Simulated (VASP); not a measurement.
The system is GaF.

```
Ga F
1.0
     0.00000    2.57696    2.57696
     2.57696    0.00000    2.57696
     2.57696    2.57696    0.00000
Ga F
1 1
Direct
  0.25000 0.25000 0.25000
  0.00000 0.00000 0.00000
```

The cell was built by a generator and needn't be a form met in nature.

| Quantity | Value |
| --- | --- |
| Program | VASP 6.6.1 |
| Task | relaxation of cell and atoms |
| Functional | PBE |
| Potentials or basis | VASP PAW PBE potentials, release 64 (Ga_d_GW, F_GW) |
| Cutoff | 680 eV |
| k mesh | 9 × 9 × 9 |
| Occupations | fermi-dirac, width 0.05 eV |
| Spin | no spin polarisation |

At the start: pressure 14.4 GPa; volume 17.11 Å³/atom.

Question: Where does the relaxation end?

Answer: Over 4 steps the energy falls by 194.1 meV/atom and the volume is 22.41 Å³/atom (+31.0 %); space group F-43m (No. 216, to 0.05 Å).

The path:
| step | energy change (eV) | largest force (eV/Å) | pressure (GPa) | volume (Å³) |
| --- | --- | --- | --- | --- |
| 1 | 0.0000 | 0.0000 | 14.39 | 34.23 |
| 2 | -0.3735 | 0.0000 | 2.08 | 42.42 |
| 3 | -0.3851 | 0.0000 | -0.90 | 45.98 |
| 4 | -0.3882 | 0.0000 | -0.03 | 44.83 |

Final structure:
```
CELL_PARAMETERS angstrom
0.00000 2.81946 2.81946
2.81946 0.00000 2.81946
2.81946 2.81946 0.00000
ATOMIC_POSITIONS crystal
Ga 0.25000 0.25000 0.25000
F 0.00000 0.00000 0.00000
```

Caveat: the volume moved by over 15 % at a fixed basis, so the end points are rough.

The PBE cell relaxation behind this (2 atoms in its input) took 25 s (wall time) on one MPI rank of Intel Xeon 6975P-C (Granite Rapids). Command: `mpirun -np 1 vasp_std > vasp.out`. The host was shared with other jobs.
